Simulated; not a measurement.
## Migration: Mg started in the widest void in zincblende AlAs, 65 atoms, charge +2

Computed with DFT, PBEsol, PAW, plane waves.

Command:

```sh
dft run in.yaml --threads 8 --pin off --max-ram 118750MiB --runs-dir r --events-out ev --progress --plain --backend cuda --devices 0, --max-vram 170GiB
```

The input less its lattice and atoms:

```yaml
crystal:
  symmetry: { detect: false }
kpoints:
  mp_grid: { grid: [1, 1, 1], shift: [0.25, 0.25, 0.25] }
hamiltonian:
  xc: pbesol
total_charge: 2
scf:
  occupations: { method: fermi_dirac, width: 0.01 }
neb:
  images: 5
  f_tol: 0.06
  max_iterations: 90
  relax_end_points: true
```

First end, relaxed:

```
Al As Mg
1.0
    11.34820    0.00000    0.00000
     0.00000   11.34820    0.00000
     0.00000    0.00000   11.34820
Al As Mg
32 32 1
Direct
  0.99974 0.99916 0.99931
  0.99775 0.99719 0.49751
  0.99773 0.49737 0.99734
  0.00111 0.50100 0.50114
  0.49793 0.99710 0.99731
  0.50157 0.00052 0.50111
  0.50153 0.50093 0.00070
  0.51368 0.51309 0.51328
  0.24876 0.24817 0.00016
  0.23855 0.23796 0.51173
  0.25164 0.75189 0.99745
  0.24926 0.74939 0.50128
  0.75251 0.25106 0.99751
  0.74997 0.24867 0.50129
  0.75056 0.74995 0.99993
  0.75341 0.75283 0.49821
  0.24878 0.99997 0.24834
  0.25169 0.99731 0.75208
  0.23853 0.51153 0.23813
  0.24925 0.50112 0.74956
  0.75252 0.99730 0.25123
  0.75056 0.99980 0.75014
  0.74994 0.50110 0.24884
  0.75341 0.49803 0.75301
  0.00059 0.24819 0.24836
  0.99791 0.25111 0.75211
  0.99789 0.75195 0.25125
  0.00037 0.75001 0.75012
  0.51211 0.23791 0.23814
  0.50172 0.24864 0.74955
  0.50173 0.74936 0.24879
  0.49865 0.75282 0.75298
  0.12457 0.12396 0.12414
  0.11745 0.11686 0.63199
  0.11745 0.63178 0.11706
  0.12517 0.62534 0.62550
  0.63236 0.11685 0.11704
  0.62591 0.12455 0.62548
  0.62592 0.62531 0.12470
  0.63479 0.63416 0.63434
  0.37511 0.37451 0.12751
  0.37572 0.37512 0.62258
  0.37526 0.87450 0.12615
  0.37562 0.87497 0.62385
  0.87511 0.37468 0.12616
  0.87557 0.37501 0.62385
  0.87536 0.87476 0.12460
  0.87584 0.87528 0.62581
  0.37509 0.12732 0.37470
  0.37527 0.12599 0.87471
  0.37573 0.62240 0.37527
  0.37561 0.62369 0.87514
  0.87512 0.12599 0.37483
  0.87535 0.12447 0.87493
  0.87556 0.62369 0.37516
  0.87586 0.62567 0.87540
  0.12792 0.37451 0.37470
  0.12659 0.37469 0.87473
  0.12658 0.87454 0.37484
  0.12505 0.87478 0.87494
  0.62297 0.37513 0.37529
  0.62428 0.37499 0.87515
  0.62428 0.87497 0.37516
  0.62625 0.87525 0.87542
  0.37623 0.37560 0.37574
```

The last end differs by the jump below and was relaxed too.

Atom 65 (Mg) jumps. The converged band:

| image | path length (Å) | energy (eV) | x of the mover (Å) | y (Å) | z (Å) |
| --- | --- | --- | --- | --- | --- |
| 0 | 0.00 | 0.000 | 4.269 | 4.262 | 4.264 |
| 1 | 0.47 | 0.159 | 4.455 | 4.449 | 4.074 |
| 2 | 0.93 | 0.560 | 4.701 | 4.694 | 3.824 |
| 3 | 1.40 | 0.775 | 4.958 | 4.951 | 3.561 |
| 4 | 1.89 | 0.509 | 5.234 | 5.227 | 3.280 |
| 5 | 2.38 | -0.010 | 5.497 | 5.491 | 3.012 |
| 6 | 2.88 | -0.189 | 5.673 | 5.666 | 2.833 |

Highest image (3):

```xyz
65
Lattice="11.3482 0.0000 0.0000 0.0000 11.3482 0.0000 0.0000 0.0000 11.3482" Properties=species:S:1:pos:R:3 pbc="T T T"
Al   11.3318   11.3251   11.3325
Al    0.0236    0.0169    5.6709
Al   11.3197    5.6513   11.3171
Al   11.3446    5.6737    5.6744
Al    5.6581   11.3130   11.3171
Al    5.6804   11.3378    5.6744
Al    5.6733    5.6665   11.3261
Al    5.8078    5.8011    5.9383
Al    2.7365    2.7298   11.2972
Al    2.8694    2.8627    5.6447
Al    2.8595    8.5568   11.2959
Al    2.7469    8.5530    5.7722
Al    8.5636    2.8528   11.2959
Al    8.5597    2.7402    5.7722
Al    8.4865    8.4798    0.0329
Al    8.5736    8.5669    5.6547
Al    2.8349   11.3316    2.8317
Al    2.8373    0.0157    8.4858
Al    2.5882    5.7841    2.7212
Al    2.8407    5.6722    8.5200
Al    8.5441   11.3169    2.8463
Al    8.5224   11.3302    8.5284
Al    8.5445    5.6728    2.8402
Al    8.5484    5.6592    8.5489
Al   11.3383    2.8281    2.8317
Al    0.0224    2.8306    8.4858
Al   11.3236    8.5374    2.8462
Al   11.3369    8.5157    8.5284
Al    5.7909    2.5814    2.7212
Al    5.6790    2.8340    8.5200
Al    5.6795    8.5378    2.8402
Al    5.6660    8.5417    8.5489
As    1.3810    1.3743    1.4386
As    1.4579    1.4511    7.0540
As    1.3286    7.2009    1.2994
As    1.3875    7.0664    7.1307
As    7.2077    1.3218    1.2994
As    7.0732    1.3808    7.1307
As    7.0561    7.0493    1.4617
As    7.2302    7.2235    7.2005
As    4.1944    4.1877    1.3259
As    4.2829    4.2762    7.0912
As    4.2582    9.9296    1.4192
As    4.2647    9.9321    7.0974
As    9.9363    4.2515    1.4192
As    9.9388    4.2579    7.0974
As    9.9201    9.9134    1.4106
As    9.9660    9.9593    7.1004
As    4.2751    1.4117    4.2343
As    4.2584    1.4119    9.9217
As    4.2094    7.1831    4.3147
As    4.2603    7.0885    9.9267
As    9.9354    1.4138    4.2576
As    9.9609    1.4164    9.9014
As    9.9421    7.0931    4.2591
As    9.9221    7.1034    9.9508
As    1.4184    4.2683    4.2343
As    1.4186    4.2516    9.9217
As    1.4205    9.9287    4.2576
As    1.4232    9.9542    9.9014
As    7.1898    4.2027    4.3147
As    7.0952    4.2536    9.9267
As    7.0998    9.9354    4.2591
As    7.1102    9.9154    9.9508
Mg    4.9582    4.9514    3.5610
```

(1) What are the barriers forward and back?

Time: 21 s of wall time on one NVIDIA GB200 with 8 processor threads, on a host shared with other runs; peak host memory 2.9 GiB.

## Answers

(1) 0.775 eV forward and 0.964 eV back, at the single k point (¼, ¼, ¼) without its symmetry partners and without charge corrections. The two differ because the ends are different sites or relaxed into different distortions; from the lower end the barrier is the larger one. The one k point singles out an axis, so the ends can be distorted along it and jumps that symmetry makes equal can differ. The highest image climbed; that it is a first-order saddle isn't proved.
